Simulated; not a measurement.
A crystal relaxed with r2SCAN has space group Cm (No. 8) and a = 16.595 Å, b = 4.472 Å, c = 7.735 Å, β = 117.6°.

```tsv
atom	site	x	y	z
Xx	2a	0.9966	0.0000	0.6618
Xx	2a	0.7534	0.5000	0.5870
In	2a	0.8133	0.0000	0.4877
In	2a	0.5704	0.5000	0.4183
Sb	2a	0.5031	0.0000	0.1735
Sb	2a	0.7460	0.0000	0.0774
In	2a	0.8124	0.5000	0.9689
In	2a	0.5548	0.0000	0.8754
```

r2SCAN gives an indirect gap of 0.01 eV, from Y₂–Γ (0.90 of the way from Y₂) to Γ; the least direct gap is 0.05 eV at Γ. (This is within a few times the smearing of 0.02 eV, so the filling near the edges can be smeared.) The HSE06 gap is direct at Γ: 0.05 eV. (With 0.02 eV of smearing so small a gap leaves both edges partly filled, and it could close between the points sampled.) Meshes: r2SCAN 6×6×4, HSE06 4×4×2.

Task: Which element is Xx?
A. As
B. P
C. N
D. Bi

Result: A. Xx is As: an ordered 8-atom cell of In2SbAs on the wurtzite lattice (Cm). Around As lie 4 In at 2.68–2.69 Å; around As lie 4 In at 2.65–2.70 Å; around In lie 3 As at 2.69–2.70 Å and 1 Sb at 2.83 Å; around In lie 2 As at 2.68–2.69 Å and 2 Sb at 2.81 Å; around Sb lie 4 In at 2.81 Å; around Sb lie 4 In at 2.79–2.83 Å; around In lie 1 As at 2.65 Å and 3 Sb at 2.79–2.81 Å; around In lie 2 As at 2.68 Å and 2 Sb at 2.81 Å.

Simulation only: spin-unpolarised, and no claim that this is the phase found in nature.

Spin-orbit coupling is left out, which matters wherever the heavy atoms make up the band edges.

Where an edge lies off the special points, it is a point of the mesh or the k point where a search put PBE's edge or least direct gap, reused for the other functionals, whose own edges may lie a little apart.

The meshes of the hybrids are coarse, so their gaps aren't converged to the digits shown.

Wall-clock times with 8 atoms in the input: PBE band structure, 49 s; r2SCAN single point, 59 s; PBE relaxation, 2.2 min; r2SCAN relaxation, 4.1 min; HSE06 single point, 7.2 min. They ran on 4 threads of Arm Neoverse V1. Launch command: `dft run input.yaml --threads 4 --pin off --max-ram 6451MiB --backend cpu --events-out ev --progress --plain --runs-dir out`. Each time covers all that its run computed. The hosts were shared, so the times are rough. The program was a development build.
